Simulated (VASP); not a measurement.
# TlBr (Fm-3m) in VASP: electric field gradients with PBE

Aim: the electric field gradients of TlBr with PBE.

Program: VASP 6.6.1. These are calculated values, not measurements. Logs are shortened: lines on timing, memory, paths and dates and some standing lists are left out, and cuts for length are marked.

## (1) The undisturbed crystal

Symmetry: Fm-3m, No. 225, cubic system. The conventional cell has a = 6.775 Å, b = 6.775 Å, c = 6.775 Å, α = 90.00°, β = 90.00°, γ = 90.00°. Tl (site symmetry m-3m) is surrounded by 6 Br at 3.39 Å. Br (site symmetry m-3m) is surrounded by 6 Tl at 3.39 Å.

The cell comes from a database or a generator and needn't be the stable form of this composition.

## (2) Electric field gradients, PBE (volume scaled by 0.96, PAW files)

File INCAR:

```
SYSTEM = TlBr
  PREC = Accurate
  ENCUT = 520
  EDIFF = 1E-8
  ISMEAR = -1
  SIGMA = 0.05
  LREAL = .False.
  LASPH = .True.
  NELM = 100
  ALGO = Normal
  ISIF = 2
  LWAVE = .False.
  LCHARG = .False.
  GGA = PE
  LEFG = .True.
  NBANDS = 17
```

File KPOINTS:

```
Automatic mesh
0
Gamma
  12 12 12
  0 0 0
```

File POSCAR:

```
TlBr
1.0
    0.0000000000      3.3416187456      3.3416187456
    3.3416187456      0.0000000000      3.3416187456
    3.3416187456      3.3416187456      0.0000000000
Tl Br
1 1
Direct
    0.0000000000      0.0000000000      0.0000000000
    0.5000000000      0.5000000000      0.5000000000
```

Potentials or basis: VASP PAW PBE potentials, release 64 (Tl_d, Br).

On the command line:

```
> cat potpaw_PBE.64/Tl_d/POTCAR potpaw_PBE.64/Br/POTCAR > POTCAR
> mpirun -np 1 vasp_std > vasp.out
```

OUTCAR:

```text
SYSTEM = TlBr
   PREC = Accurate
   ENCUT = 520
   EDIFF = 1E-8
   ISMEAR = -1
   LREAL = .False.
   LASPH = .True.
   NELM = 100
   ISIF = 2
   GGA = PE

 ion  position               nearest neighbor table
   1  0.000  0.000  0.000-   2 3.34   2 3.34   2 3.34   2 3.34   2 3.34   2 3.34
   2  0.500  0.500  0.500-   1 3.34   1 3.34   1 3.34   1 3.34   1 3.34   1 3.34

  LATTYP: Found a face centered cubic cell.
 ALAT       =     6.6832374912

  Lattice vectors:

 A1 = (   0.0000000000,   3.3416187456,   3.3416187456)
 A2 = (   3.3416187456,   0.0000000000,   3.3416187456)
 A3 = (   3.3416187456,   3.3416187456,   0.0000000000)

Analysis of symmetry for initial positions (statically):
=====================================================================
 Subroutine PRICEL returns:
 Original cell was already a primitive cell.

 Routine SETGRP: Setting up the symmetry group for a
 face centered cubic supercell.

 Subroutine GETGRP returns: Found 48 space group operations
 (whereof 48 operations were pure point group operations)
 out of a pool of 48 trial point group operations.

The static configuration has the point symmetry O_h .

Analysis of symmetry for dynamics (positions and initial velocities):
=====================================================================
 Subroutine PRICEL returns:
 Original cell was already a primitive cell.

 Routine SETGRP: Setting up the symmetry group for a
 face centered cubic supercell.

 Subroutine GETGRP returns: Found 48 space group operations
 (whereof 48 operations were pure point group operations)
 out of a pool of 48 trial point group operations.

The dynamic configuration has the point symmetry O_h .

 Subroutine INISYM returns: Found 48 space group operations
 (whereof 48 operations are pure point group operations),
 and found     1 'primitive' translations

----------------------------------------------------------------------------------------

                                     Primitive cell

  volume of cell :      74.6278

  direct lattice vectors                    reciprocal lattice vectors
     0.000000000  3.341618746  3.341618746    -0.149628081  0.149628081  0.149628081
     3.341618746  0.000000000  3.341618746     0.149628081 -0.149628081  0.149628081
     3.341618746  3.341618746  0.000000000     0.149628081  0.149628081 -0.149628081

  length of vectors
     4.725762550  4.725762550  4.725762550     0.259163438  0.259163438  0.259163438

  position of ions in fractional coordinates (direct lattice)
     0.000000000  0.000000000  0.000000000
     0.500000000  0.500000000  0.500000000

  ion indices of the primitive-cell ions
   primitive index   ion index
                 1           1
                 2           2

----------------------------------------------------------------------------------------

 KPOINTS: Automatic mesh

Automatic generation of k-mesh.
 Grid dimensions read from file:
 generate k-points for:   12   12   12

 Generating k-lattice:

  Cartesian coordinates                     Fractional coordinates (reciprocal lattice)
    -0.012469007  0.012469007  0.012469007     0.083333333  0.000000000  0.000000000
     0.012469007 -0.012469007  0.012469007     0.000000000  0.083333333  0.000000000
     0.012469007  0.012469007 -0.012469007     0.000000000  0.000000000  0.083333333

  Length of vectors
     0.021596953  0.021596953  0.021596953

  Shift w.r.t. Gamma in fractional coordinates (k-lattice)
     0.000000000  0.000000000  0.000000000

 Subroutine IBZKPT returns following result:
 ===========================================

 Found     72 irreducible k-points:

 Following reciprocal coordinates:
            Coordinates               Weight
  0.000000  0.000000  0.000000      1.000000
  0.083333  0.000000  0.000000      8.000000
  0.166667  0.000000  0.000000      8.000000
  0.250000  0.000000  0.000000      8.000000
  0.333333  0.000000  0.000000      8.000000
  0.416667  0.000000  0.000000      8.000000
[... 16 lines left out ...]
  0.500000  0.166667  0.000000     24.000000
 -0.416667  0.166667  0.000000     24.000000
 [... further k-points ...]
   k-points           NKPTS =     72   k-points in BZ     NKDIM =     72   number of bands    NBANDS=     17
   number of dos      NEDOS =    301   number of ions     NIONS =      2
   total plane-waves  NPLWV =  46656
   dimension x,y,z NGX =    36 NGY =   36 NGZ =   36
   dimension x,y,z NGXF=    72 NGYF=   72 NGZF=   72
   ions per type =               1   1
   NGX,Y,Z   is equivalent  to a cutoff of  12.66, 12.66, 12.66 a.u.
   NGXF,Y,Z  is equivalent  to a cutoff of  25.33, 25.33, 25.33 a.u.
 SYSTEM =  TlBr
   PREC   = accura    normal or accurate (medium, high low for compatibility)
   ISTART =      0    job   : 0-new  1-cont  2-samecut
   ICHARG =      2    charge: 1-file 2-atom 10-const
   ISPIN  =      1    spin polarized calculation?
   LNONCOLLINEAR =      F non collinear calculations
   LSORBIT =      F    spin-orbit coupling
   LASPH  =      T    aspherical Exc in radial PAW
   ENCUT  =  520.0 eV  38.22 Ry    6.18 a.u.   8.79  8.79  8.79*2*pi/ulx,y,z
   NELM   =    100;   NELMIN=  2; NELMDL= -5     # of ELM steps
   EDIFF  = 0.1E-07   stopping-criterion for ELM
   LREAL  =      F    real-space projection
   EDIFFG = 0.1E-06   stopping-criterion for IOM
   NSW    =      0    number of steps for IOM
   IBRION =     -1    ionic relax: 0-MD 1-quasi-New 2-CG
   NFREE  =      0    steps in history (QN), initial steepest desc. (CG)
   ISIF   =      2    stress and relaxation
   ISYM   =      2    0-nonsym 1-usesym 2-fastsym
   POTIM  = 0.5000    time-step for ionic-motion
   TEBEG  =    0.0;   TEEND  =   0.0 temperature during run
   PSTRESS=    0.0 pullay stress
   NELECT =      20.0000    total number of electrons
   NUPDOWN=      -1.0000    fix difference up-down
   EMIN   =  10.00;   EMAX   =-10.00  energy-range for DOS
   EFERMI =   0.00;   METHOD = LEGACY
   ISMEAR =    -1;   SIGMA  =   0.05  broadening in eV -4-tet -1-fermi 0-gaus
   EFERMI_NEDOS =   21; number of points for ismear=-14 and -15
   IALGO  =     38    algorithm
   IMIX   =      4    mixing-type and parameters
     AMIX     =   0.40;   BMIX     =  1.00
     AMIX_MAG =   1.60;   BMIX_MAG =  1.00
  volume/ion in A,a.u.               =      37.31       251.81
  Fermi-wavevector in a.u.,A,eV,Ry     =   1.055483  1.994574 15.157495  1.114044
  Thomas-Fermi vector in A             =   2.190683
   LORBIT       =      0    0 simple, 1 ext, 2 COOP (PROOUT), +10 PAW based schemes
   GGA     = PE    functional components
   LHFCALC =     F    Hartree Fock is set to
   AEXX    =    0.0000 exact exchange contribution
   IVDW    =     0    specifies the selected vdW correction
   LEPSILON=     F    determine dielectric tensor
   LRPA    =     F    only Hartree local field effects (RPA)
 non-spin polarized calculation
  energy-cutoff  :      520.00
  volume of cell :       74.63
 maximum number of plane-waves:      2044
   NGX = 17   NGY = 17   NGZ = 17

 number of electron      20.0000001 magnetization

 Free energy of the ion-electron system (eV)
  ---------------------------------------------------
  ext. energy  EPLUGINS =         0.00000000
  ---------------------------------------------------
  free energy    TOTEN  =        -5.62975450 eV

  energy without entropy =       -5.62975450  energy(sigma->0) =       -5.62975450

 E-fermi :   2.2887     XC(G=0):  -8.0282

 val. band max:        1.3268859322   @ k =   0.5000   0.0000   0.0000
 cond. band min:       3.5044697572   @ k =   0.5000   0.0000   0.0000
 fundamental gap:      2.1775838249
 Fermi energy:         2.2886741866

 k-point     1 :       0.0000    0.0000    0.0000
  band No.  band energies     occupation
      1     -12.4516      2.00000
      2      -8.6678      2.00000
      3      -8.6678      2.00000
      4      -8.6678      2.00000
      5      -8.6585      2.00000
      6      -8.6585      2.00000
[... 9 lines left out ...]
     16       9.4831      0.00000
     17       9.9880      0.00000
[... 441 lines left out ...]
 k-point    24 :      -0.4167    0.1667    0.0000
  band No.  band energies     occupation
      1     -12.3011      2.00000
      2      -8.6827      2.00000
      3      -8.6708      2.00000
      4      -8.6608      2.00000
      5      -8.6380      2.00000
      6      -8.6307      2.00000
[... 9 lines left out ...]
     16      11.8179      0.00000
     17      12.9821      0.00000

 [... further k-points ...]

------------------------ aborting loop because EDIFF is reached ----------------------------------------

  FORCE on cell =-STRESS in cart. coord.  units (eV):
  Direction    XX          YY          ZZ          XY          YZ          ZX
  --------------------------------------------------------------------------------------
  -------------------------------------------------------------------------------------
  Total        0.3237666      0.3237666      0.3237666      0.0000000      0.0000000     -0.0000000
  in kB        6.9509135      6.9509135      6.9509135      0.0000000      0.0000000     -0.0000000
  external PRESSURE =       6.9509135 kB  Pullay stress =       0.0000000 kB

 VOLUME and BASIS-vectors are now :
 -----------------------------------------------------------------------------
  energy-cutoff  :      520.00
  volume of cell :       74.63
      direct lattice vectors                 reciprocal lattice vectors
     0.000000000  3.341618746  3.341618746    -0.149628081  0.149628081  0.149628081
     3.341618746  0.000000000  3.341618746     0.149628081 -0.149628081  0.149628081
     3.341618746  3.341618746  0.000000000     0.149628081  0.149628081 -0.149628081

 POSITION                                       TOTAL-FORCE (eV/Angst)
 -----------------------------------------------------------------------------------
      0.00000      0.00000      0.00000         0.000000      0.000000      0.000000
      3.34162      3.34162      3.34162        -0.000000     -0.000000     -0.000000
 -----------------------------------------------------------------------------------
    total drift:                                0.000000      0.000000      0.000000

  FREE ENERGIE OF THE ION-ELECTRON SYSTEM (eV)
  ---------------------------------------------------
  free  energy   TOTEN  =        -5.6297545005 eV

  energy  without entropy=       -5.6297545005  energy(sigma->0) =       -5.62975450

 Electric field gradients (V/A^2)
---------------------------------------------------------------------
 ion       V_xx      V_yy      V_zz      V_xy      V_xz      V_yz
---------------------------------------------------------------------
   1       0.000     0.000     0.000    -0.001    -0.001    -0.001
   2       0.000    -0.000    -0.000     0.001     0.001     0.001
---------------------------------------------------------------------

 Electric field gradients after diagonalization (V/A^2)
 (convention: |V_zz| > |V_xx| > |V_yy|)
----------------------------------------------------------------------
 ion       V_xx      V_yy      V_zz     asymmetry (V_yy - V_xx)/ V_zz
----------------------------------------------------------------------
   1       0.001     0.001    -0.002       0.000
   2      -0.001    -0.001     0.001       0.000
----------------------------------------------------------------------

           NMR quadrupolar parameters

 Cq : quadrupolar parameter    Cq=e*Q*V_zz/h
 eta: asymmetry parameters     (V_yy - V_xx)/ V_zz
 Q  : nuclear electric quadrupole moment in mb (millibarn)
----------------------------------------------------------------------
 ion       Cq(MHz)       eta       Q (mb)
----------------------------------------------------------------------
   1      -0.000       0.000       1.000
   2       0.000       0.000       1.000
----------------------------------------------------------------------
```

Wall time 2.1 min (1 thread of AMD EPYC 7R13 (Zen 3), shared host); peak memory 0.23 GiB.

What came out:

```
Free energy            : -5.6298 eV
Pressure               : 0.7 GPa
Band gap on the k mesh : 2.18 eV, direct
```

Levels at points of the mesh, in eV from the valence-band top:
```
           k point  band 6  band 7  band 8  band 9  band 10  band 11  band 12  band 13  band 14  band 15
(0.00, 0.00, 0.00)   -9.99   -4.18   -1.61   -1.61    -1.61     6.18     6.18     6.18     8.16     8.16
(0.50, 0.00, 0.00)   -9.96   -5.12   -1.45   -1.45     0.00     2.18     4.16     4.16     8.96    10.77
(0.50, 0.50, 0.00)   -9.89   -3.88   -2.95   -2.13    -2.13     5.21     5.90     5.94     5.94    10.71
```

Electric field gradients, principal values (V/Å²):
```csv
atom,Vxx,Vyy,Vzz
1 Tl,0.001,0.001,-0.002
2 Br,-0.001,-0.001,0.001
```

Caveat: spin-orbit coupling is left out, which as a rule narrows the gap of such compounds by several tenths of an eV.
